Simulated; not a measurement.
What a trial cell of ZnBr relaxes into

Theory: DFT PBE, scalar-relativistic, plane waves, PAW. Cutoff 420 eV, Γ-centred k mesh, Gaussian smearing, no spin polarisation in the final step.

The start puts ZnBr on the MnP structure type (Pnma, No. 62), with Zn in place of Mn, Br in place of P, at a guessed volume.

```yaml
crystal:
  lattice:
    - [6.15375, 0.00000, 0.00000]
    - [0.00000, 3.71214, 0.00000]
    - [0.00000, 0.00000, 6.92122]
  atoms:
    - { symbol: Zn, position: [0.99500, 0.75000, 0.20000] }
    - { symbol: Zn, position: [0.00500, 0.25000, 0.80000] }
    - { symbol: Zn, position: [0.50500, 0.25000, 0.70000] }
    - { symbol: Zn, position: [0.49500, 0.75000, 0.30000] }
    - { symbol: Br, position: [0.81000, 0.75000, 0.57000] }
    - { symbol: Br, position: [0.19000, 0.25000, 0.43000] }
    - { symbol: Br, position: [0.69000, 0.25000, 0.07000] }
    - { symbol: Br, position: [0.31000, 0.75000, 0.93000] }
```

Cell and atoms relax at zero pressure; the relaxation can't lower the symmetry of the start. After a coarse first stage the cell is made exact in the group found at 0.06 Å.

Energies over the elements count from the elements' standard structures at the same level, with no empirical corrections.

(1) Which crystal results?

(2) What are its volume, energy, density and gap?

Results:

(1) It keeps Pnma (No. 62), but not the shape of the type it started on. Conventional cell: a = 9.316 Å, b = 3.599 Å, c = 6.717 Å. Around Zn lie 3 Br at 2.59–2.65 Å and 2 Zn at 2.65 Å; around Br lie 3 Zn at 2.59–2.65 Å.

```
Zn Br
1.0
     9.31580    0.00000    0.00000
     0.00000    3.59937    0.00000
     0.00000    0.00000    6.71737
Zn Br
4 4
Direct
  0.09557 0.75000 0.05888
  0.90443 0.25000 0.94112
  0.40443 0.25000 0.55888
  0.59557 0.75000 0.44112
  0.81469 0.75000 0.67940
  0.18531 0.25000 0.32060
  0.68531 0.25000 0.17940
  0.31469 0.75000 0.82060
```

(2) The volume per atom is 28.16 Å³. The density is 4.28 g/cm³, the energy over the elements is -0.46 eV/atom and the gap on the 4×10×6 mesh is 0 eV (a metal).

The final run used a 4×10×6 mesh on its 8-atom cell and 0.10 eV smearing. The k mesh leaves about 4 meV/atom of noise in metals. Symmetry constrained the relaxation, so the result can be a saddle point.

Cost: 4 runs of about 17 core-minutes in all, on AMD EPYC 7R43 (Zen 3) (shared hosts).